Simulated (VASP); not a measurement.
## CdTe in VASP 6.6.1, single-point calculation

INCAR

```
GGA = PE
ISIF = 2
SIGMA = 0.02
LASPH = .TRUE.
ENCUT = 520
NSW = 0
ISMEAR = -1
NBANDS = 16
IBRION = -1
LCHARG = .FALSE.
NELM = 120
PREC = Accurate
EDIFF = 1E-7
LREAL = .FALSE.
LWAVE = .FALSE.
```

KPOINTS

```
KPOINTS created by Atomic Simulation Environment
0
Monkhorst-Pack
6 6 6
0 0 0
```

POSCAR

```
Cd Te
 1.0000000000000000
    -0.0403846286000000    3.2723700388000001    3.2723700388000001
     3.2723700388000001   -0.0403846286000000    3.2723700388000001
     3.2723700388000001    3.2723700388000001   -0.0403846286000000
 Cd  Te
   1   1
Cartesian
 -0.0078256816161634 -0.0078256816161634 -0.0078256816161634
  1.6339145438661644  1.6339145438661644  1.6339145438661644
```

The recommended PBE PAW datasets give the neutral cell 18 valence electrons.

Command

```
mpirun -np 1 vasp_std
```

How does this run end, and what does it give?

It converged. Results: gap between bands v and c on the k mesh 1.29 eV; least direct gap on the k mesh 1.29 eV; pressure 0.7 GPa. Band v is the last that the valence electrons fill when counted band by band, and c is the next.

OSZICAR

```
N       E                     dE             d eps       ncg     rms          rms(c)
DAV:   1     0.102612376773E+03    0.10261E+03   -0.83778E+03   896   0.976E+02
DAV:   2    -0.122744279366E+01   -0.10384E+03   -0.98620E+02  1072   0.235E+02
DAV:   3    -0.500603786700E+01   -0.37786E+01   -0.37725E+01  1064   0.467E+01
DAV:   4    -0.504159284734E+01   -0.35555E-01   -0.35552E-01  1376   0.407E+00
DAV:   5    -0.504167220528E+01   -0.79358E-04   -0.79358E-04  1136   0.183E-01    0.509E+00
DAV:   6    -0.482251303036E+01    0.21916E+00   -0.37679E-01  1064   0.705E+00    0.424E+00
DAV:   7    -0.480753883759E+01    0.14974E-01   -0.10314E-01  1128   0.204E+00    0.166E+00
DAV:   8    -0.480847178039E+01   -0.93294E-03   -0.99606E-03   968   0.112E+00    0.447E-01
DAV:   9    -0.480881136005E+01   -0.33958E-03   -0.97541E-04  1096   0.316E-01    0.974E-02
DAV:  10    -0.480886475600E+01   -0.53396E-04   -0.10822E-04  1152   0.102E-01    0.552E-02
DAV:  11    -0.480890623234E+01   -0.41476E-04   -0.81735E-05  1056   0.549E-02    0.378E-02
DAV:  12    -0.480890533568E+01    0.89666E-06   -0.31933E-06  1064   0.132E-02    0.223E-02
DAV:  13    -0.480890512775E+01    0.20792E-06   -0.69013E-07  1144   0.381E-03    0.128E-02
DAV:  14    -0.480890522240E+01   -0.94647E-07   -0.82833E-07  1000   0.513E-03
   1 F= -.48089052E+01 E0= -.48089052E+01  d E =-.282784E-10
```

Standard output (part)

```
POSCAR found type information on POSCAR CdTe
 POSCAR found :  2 types and       2 ions
 LDA part: xc-table for (Slater+PW92), standard interpolation
 POSCAR, INCAR and KPOINTS ok, starting setup
 WAVECAR not read
 entering main loop
```

The shifted mesh misses Γ, so a band edge there is missed.

On sound settings PBE gives a gap of 0.57 eV on its mesh and a pressure of 0.7 GPa for the intended cell.

The VASP run behind this (2 atoms in its input) needed 39 s of wall time on one MPI rank of Intel Xeon Platinum 8488C. The host was shared, so the time is rough.
